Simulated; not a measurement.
## SnS2, one cell by several methods

```
CELL_PARAMETERS angstrom
0.00000 3.24830 3.24830
3.24830 0.00000 3.24830
3.24830 3.24830 0.00000
ATOMIC_POSITIONS crystal
Sn 0.00000 0.00000 0.00000
S 0.25000 0.25000 0.25000
S 0.75000 0.75000 0.75000
```

Atom numbers follow the list: Sn1, S2, S3.

Conventional cell: a = 6.497 Å, b = 6.497 Å, c = 6.497 Å, α = 90.00°, β = 90.00°, γ = 90.00°. Sn (atom 1) is surrounded by 8 S at 2.81 Å. S (atom 2) is surrounded by 4 Sn at 2.81 Å.

The structure comes from a relaxation in the same program, started in the fluorite type, and has space group Fm-3m. Whether it is a known phase or the ground state wasn't checked.

No spin–orbit coupling, which matters for the heavy atoms here.

Levels of theory: DFT, PBE, PAW with the program's default frozen-core files, scalar-relativistic; DFT, PBE, all-electron PAW with datasets made for the crystal, scalar-relativistic; DFT, PBE, all-electron LAPW, scalar-relativistic.

For PAW: a Γ-centred 10×10×10 k mesh, Fermi–Dirac smearing of 0.05 eV, cutoff 420 eV, no spin polarisation. The crystal-made all-electron datasets (AE datasets) take a cutoff of 260 eV at this cell. LAPW targets a basis error of 1 meV/atom. The runs share mesh, smearing and spin set-up. Plane-wave (PAW) pressures include the program's estimate of the Pulay term.

Stress and pressure are positive in compression.

Levels count from the Fermi level.

| quantity | PAW | AE datasets | LAPW |
| --- | --- | --- | --- |
| pressure (GPa) | 0.02 | 0.02 | 0.01 |
| highest filled level at X (eV) | -0.863 | -0.862 | -0.862 |
| lowest empty level at X (eV) | 0.020 | 0.020 | 0.020 |
| highest filled level at U (eV) | -0.622 | -0.622 | -0.622 |
| lowest empty level at U (eV) | 0.013 | 0.013 | 0.013 |
| highest filled level at W (eV) | -2.830 | -2.830 | -2.830 |
| lowest empty level at W (eV) | 0.151 | 0.151 | 0.152 |

PAW's pressure differs from the LAPW value by about 0.01 GPa or less. Datasets made for the crystal and LAPW share parts of one code, so their agreement isn't an independent check.

Time and hardware: 3 timed runs behind this (inputs of 3 atoms) took 11 to 23 s of wall time each, on one thread (processor not recorded). Launch command: `dft run input.yaml --threads 1 --pin off --max-ram 3072MiB --backend cpu --events-out ev --progress --plain --runs-dir out`. The program was a development build.
